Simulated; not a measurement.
Input and steps of a relaxation of cell and atoms on B3SbN2 as one 6-atom ordering (P3m1) on the zincblende lattice (r2SCAN). The starting cell comes from a relaxation with PBE.

```yaml
crystal:
  lattice:
    - [2.7192408134, 0.0, 0.0]
    - [-1.3596204067, 2.3549316234, 0.0]
    - [0.0, 0.0, 9.7362805671]
  atoms:
    - { symbol: "N", position: [0.0, 0.0, 0.0607551809] }
    - { symbol: "N", position: [0.3333333333, 0.6666666667, 0.274551012] }
    - { symbol: Sb, position: [0.6666666667, 0.3333333333, 0.5705917709] }
    - { symbol: B, position: [0.3333333333, 0.6666666667, 0.1138553155] }
    - { symbol: B, position: [0.6666666667, 0.3333333333, 0.3245643774] }
    - { symbol: B, position: [0.0, 0.0, 0.9056823432] }
kpoints:
  mp_grid: { grid: [12, 12, 4] }
hamiltonian:
  xc: r2scan
scf:
  occupations: { method: fermi_dirac, width: 0.02 }
relax:
  f_tol: 0.005
  cell: {}
output:
  write_density: true
  write_potential: true
  elf: true
  volumetric_format: npy
```

The trajectory has 8 recorded frames, each with positions in Å and forces in eV/Å. Some frames, the last among them, repeat a geometry solved again on a basis re-selected at its cell; pressure is positive in compression.

Step 1: energy 0.0 meV/atom from step 1, largest force component 0.165 eV/Å, pressure -2.01 GPa
```xyz
6
Lattice="2.7192 0.0000 0.0000 -1.3596 2.3549 0.0000 0.0000 0.0000 9.7363" Properties=species:S:1:pos:R:3:forces:R:3 pbc="T T T"
N     0.0000    0.0000    0.5915    0.0000    0.0000   -0.0058
N     0.0000    1.5700    2.6731    0.0000    0.0000   -0.1649
Sb    1.3596    0.7850    5.5554    0.0000    0.0000   -0.1248
B     0.0000    1.5700    1.1085    0.0000    0.0000    0.0839
B     1.3596    0.7850    3.1600    0.0000    0.0000    0.0734
B     0.0000    0.0000    8.8180    0.0000    0.0000    0.1384
```

Step 2: energy -0.3 meV/atom from step 1, largest force component 0.212 eV/Å, pressure -0.09 GPa
```xyz
6
Lattice="2.7086 0.0000 0.0000 -1.3543 2.3457 0.0000 0.0000 0.0000 9.9137" Properties=species:S:1:pos:R:3:forces:R:3 pbc="T T T"
N     0.0000    0.0000    0.6338    0.0000    0.0000    0.1271
N     0.0000    1.5638    2.7107    0.0000    0.0000    0.0524
Sb    1.3543    0.7819    5.5653    0.0000    0.0000    0.1869
B     0.0000    1.5638    1.1518    0.0000    0.0000   -0.0856
B     1.3543    0.7819    3.2033    0.0000    0.0000   -0.2121
B     0.0000    0.0000    9.0410    0.0000    0.0000   -0.0688
```

Step 3: energy -1.1 meV/atom from step 1, largest force component 0.079 eV/Å, pressure -0.36 GPa
```xyz
6
Lattice="2.7097 0.0000 0.0000 -1.3548 2.3466 0.0000 0.0000 0.0000 9.8025" Properties=species:S:1:pos:R:3:forces:R:3 pbc="T T T"
N     0.0000    0.0000    0.6090    0.0000    0.0000    0.0357
N     0.0000    1.5644    2.6854    0.0000    0.0000    0.0052
Sb    1.3548    0.7822    5.5552    0.0000    0.0000    0.0175
B     0.0000    1.5644    1.1257    0.0000    0.0000   -0.0031
B     1.3548    0.7822    3.1765    0.0000    0.0000   -0.0790
B     0.0000    0.0000    8.9040    0.0000    0.0000    0.0246
```

Step 4: energy -1.1 meV/atom from step 1, largest force component 0.035 eV/Å, pressure -0.19 GPa
```xyz
6
Lattice="2.7092 0.0000 0.0000 -1.3546 2.3462 0.0000 0.0000 0.0000 9.7981" Properties=species:S:1:pos:R:3:forces:R:3 pbc="T T T"
N     0.0000    0.0000    0.6097    0.0000    0.0000    0.0089
N     0.0000    1.5641    2.6839    0.0000    0.0000    0.0012
Sb    1.3546    0.7821    5.5533    0.0000    0.0000    0.0123
B     0.0000    1.5641    1.1250    0.0000    0.0000    0.0032
B     1.3546    0.7821    3.1732    0.0000    0.0000   -0.0352
B     0.0000    0.0000    8.9007    0.0000    0.0000    0.0099
```

Step 5: energy -1.1 meV/atom from step 1, largest force component 0.011 eV/Å, pressure +0.03 GPa
```xyz
6
Lattice="2.7079 0.0000 0.0000 -1.3539 2.3451 0.0000 0.0000 0.0000 9.7991" Properties=species:S:1:pos:R:3:forces:R:3 pbc="T T T"
N     0.0000    0.0000    0.6106    0.0000    0.0000    0.0011
N     0.0000    1.5634    2.6835    0.0000    0.0000    0.0114
Sb    1.3539    0.7817    5.5539    0.0000    0.0000    0.0019
B     0.0000    1.5634    1.1253    0.0000    0.0000   -0.0030
B     1.3539    0.7817    3.1720    0.0000    0.0000   -0.0092
B     0.0000    0.0000    8.9027    0.0000    0.0000   -0.0023
```

Step 6 (rejected): energy -1.1 meV/atom from step 1, largest force component 0.042 eV/Å, pressure +0.02 GPa
```xyz
6
Lattice="2.7079 0.0000 0.0000 -1.3539 2.3451 0.0000 0.0000 0.0000 9.7990" Properties=species:S:1:pos:R:3:forces:R:3 pbc="T T T"
N     0.0000    0.0000    0.6111    0.0000    0.0000   -0.0160
N     0.0000    1.5634    2.6848    0.0000    0.0000   -0.0423
Sb    1.3539    0.7817    5.5531    0.0000    0.0000    0.0087
B     0.0000    1.5634    1.1251    0.0000    0.0000    0.0213
B     1.3539    0.7817    3.1713    0.0000    0.0000    0.0197
B     0.0000    0.0000    8.9024    0.0000    0.0000    0.0086
```

Step 7: energy -1.1 meV/atom from step 1, largest force component 0.001 eV/Å, pressure +0.01 GPa
```xyz
6
Lattice="2.7079 0.0000 0.0000 -1.3540 2.3451 0.0000 0.0000 0.0000 9.8006" Properties=species:S:1:pos:R:3:forces:R:3 pbc="T T T"
N     0.0000    0.0000    0.6109    0.0000    0.0000   -0.0005
N     0.0000    1.5634    2.6841    0.0000    0.0000    0.0007
Sb    1.3540    0.7817    5.5544    0.0000    0.0000    0.0006
B     0.0000    1.5634    1.1255    0.0000    0.0000    0.0005
B     1.3540    0.7817    3.1721    0.0000    0.0000   -0.0011
B     0.0000    0.0000    8.9044    0.0000    0.0000   -0.0002
```

Step 8: energy -1.1 meV/atom from step 1, largest force component 0.001 eV/Å, pressure +0.01 GPa
```xyz
6
Lattice="2.7079 0.0000 0.0000 -1.3540 2.3451 0.0000 0.0000 0.0000 9.8006" Properties=species:S:1:pos:R:3:forces:R:3 pbc="T T T"
N     0.0000    0.0000    0.6109    0.0000    0.0000   -0.0005
N     0.0000    1.5634    2.6841    0.0000    0.0000    0.0007
Sb    1.3540    0.7817    5.5544    0.0000    0.0000    0.0006
B     0.0000    1.5634    1.1255    0.0000    0.0000    0.0005
B     1.3540    0.7817    3.1721    0.0000    0.0000   -0.0011
B     0.0000    0.0000    8.9044    0.0000    0.0000   -0.0002
```

In 7 steps the volume changed by -0.2 %; between the first SCF and the last, each on a basis chosen for its cell, the energy fell by 1.1 meV an atom. Final cell: the symmetry is P3m1 (No. 156, trigonal); a = 2.708 Å, c = 9.801 Å in the conventional setting, 10.37 Å³ an atom. N is surrounded by 4 B at 1.51–1.65 Å; N is surrounded by 4 B at 1.56–1.64 Å; Sb is surrounded by 1 B at 2.38 Å and 6 Sb at 2.71 Å; B is surrounded by 4 N at 1.56–1.65 Å; B is surrounded by 3 N at 1.64 Å and 1 Sb at 2.38 Å; B is surrounded by 1 N at 1.51 Å.

Command: `dft run input.yaml --threads 4 --pin off --max-ram 6451MiB --backend cpu --events-out ev --progress --plain --runs-dir out`. Wall time 13 s on 4 threads of AMD EPYC 9B45 (Zen 5) (shared host); peak host memory 0.6 GiB.

Note: simulated data, non-magnetic, for a generated structure that need not be the stable one.
